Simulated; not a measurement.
Computed with an electronic-structure code, DFT PBE, scalar-relativistic, plane waves, PAW. Settings: cutoff 420 eV, Γ-centred meshes spaced at most about 0.3 Å⁻¹, and about 0.25 Å⁻¹ or finer for metals (2π included), Gaussian smearing. No spin polarisation in the final relaxations.

Temperature and zero-point effects are left out.

Two relaxed structures of Zn5S3O2:

A.

Space group Imm2 (No. 44). a = 3.629 Å, b = 18.178 Å, c = 5.042 Å, α = 90.00°, β = 90.00°, γ = 90.00°
| atom | site | symmetry | x | y | z |
| --- | --- | --- | --- | --- | --- |
| Zn | 4d | m.. | 0.5000 | 0.1857 | 0.5964 |
| Zn | 4d | m.. | 0.5000 | 0.4002 | 0.6689 |
| Zn | 2b | mm2 | 0.5000 | 0.0000 | 0.5887 |
| S | 4d | m.. | 0.5000 | 0.3011 | 0.3782 |
| S | 2a | mm2 | 0.0000 | 0.0000 | 0.8774 |
| O | 4d | m.. | 0.0000 | 0.4054 | 0.8734 |

B.

Space group I4/mmm (No. 139). a = 3.465 Å, b = 3.465 Å, c = 25.264 Å, α = 90.00°, β = 90.00°, γ = 90.00°
```
atom  site  symmetry       x       y       z
  Zn    4e       4mm  0.5000  0.5000  0.1666
  Zn    4e       4mm  0.5000  0.5000  0.4077
  Zn    2b     4/mmm  0.5000  0.5000  0.0000
   S    4e       4mm  0.5000  0.5000  0.3151
   S    2a     4/mmm  0.0000  0.0000  0.0000
   O    4e       4mm  0.0000  0.0000  0.4129
```

Question: Which would you expect to be lower, and how large is the difference?

Answer: A is lower, by 295 meV/atom. A has S and O ordered on zinc blende sites, space group Imm2 (No. 44), 16.6 Å³/atom and a gap of 0.70 eV on its mesh; B has S and O ordered on rock salt sites, space group I4/mmm (No. 139), 15.2 Å³/atom and no gap. Counting O or S atoms around Zn (for each partner element, those within 1.25 times its shortest distance or 1.15 times the sum of covalent radii, where it is the nearest in units of that sum or under 1.3; a slash parts the counts of unlike sites), A has Zn 4 and B has Zn 2/5/6. In A, Zn on a site of symmetry m is surrounded by 1 O at 2.00 Å and 3 S at 2.32–2.37 Å; around S on a site of symmetry m lie 4 Zn at 2.32–2.37 Å; O is surrounded by 4 Zn at 2.00–2.09 Å; 3 more sites not described. In B, Zn on a site of symmetry 4mm has 1 O at 2.01 Å and 4 S at 2.49 Å; around S on a site of symmetry 4mm lie 1 Zn at 2.34 Å and 4 Zn at 2.49 Å; O is surrounded by 1 Zn at 2.01 Å, 1 Zn at 2.20 Å and 4 Zn at 2.45 Å; 3 more sites not described. Both come from invented guesses.

Weakly bound directions are ill-defined at this level, which has no dispersion term (I4/mmm), and this can change margins and order among such cells. Kohn–Sham gaps at this level usually fall short of measured ones. The zero gap of I4/mmm may come from the functional, which often closes small gaps. Cells relaxed within their symmetry can be saddle points. The Imm2 cell of Zn5S3O2 came from shaking the I4/mmm one.

Run times: of two of the runs behind this (PBE cell relaxation; inputs of 10 atoms), the shorter took 58 s of wall time and the longer 61 s, on 4 threads of AMD EPYC 9B45 (Zen 5). Launch command: `dft run input.yaml --threads 4 --pin off --max-ram 8192MiB --backend cpu --events-out ev --progress --plain --runs-dir out`. The hosts were shared with other jobs. The program was a development build.
